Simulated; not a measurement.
KBrF₆, a known structure type with other elements, at an estimated volume

```yaml
crystal:
  lattice:
    - [5.13815, 0.00000, 0.00000]
    - [-0.58174, 5.10511, 0.00000]
    - [-0.58174, -0.65180, 5.06333]
  atoms:
    - { symbol: F, position: [0.07780, 0.80890, 0.70420] }
    - { symbol: F, position: [0.70420, 0.07780, 0.80890] }
    - { symbol: F, position: [0.80890, 0.70420, 0.07780] }
    - { symbol: F, position: [0.92220, 0.19110, 0.29580] }
    - { symbol: F, position: [0.29580, 0.92220, 0.19110] }
    - { symbol: F, position: [0.19110, 0.29580, 0.92220] }
    - { symbol: K, position: [0.50000, 0.50000, 0.50000] }
    - { symbol: Br, position: [0.00000, 0.00000, 0.00000] }
```

Single point with a composed functional ({exchange: slater, correlation: lda}), no spin polarisation. Cutoff 420 eV, PAW datasets, 5×5×5 Γ-centred k mesh, methfessel-paxton filling (width 0.0253 eV).

- Electronic structure: The gap on the k mesh is 4.43 eV; the mesh may miss the band edges, so the true gap of this level can be smaller.
- Charges: Bader charges in e: K +0.93, Br +2.49, F -0.57. In the mean Br gives up most and F takes most.
- Stress: The pressure is 2.7 GPa (compression positive), so with the atoms held at these fractions the cell would first expand; the forces are large, so a full relaxation may end otherwise.
- Band edges: Within 0.7 eV of the edges, the states project mainly on F p (74 %) and Br s (23 %) below the gap and on Br p (52 %) and F p (40 %) above it.

Origin: a known structure type with other elements, at an estimated volume, so it need not be a known compound. Caveats: an odd or shifted mesh can miss the band edges, so this level's true gap may be smaller.

The run behind this (8 atoms in its input) needed 64 s of wall time on one thread (processor not recorded). The program was a development build.
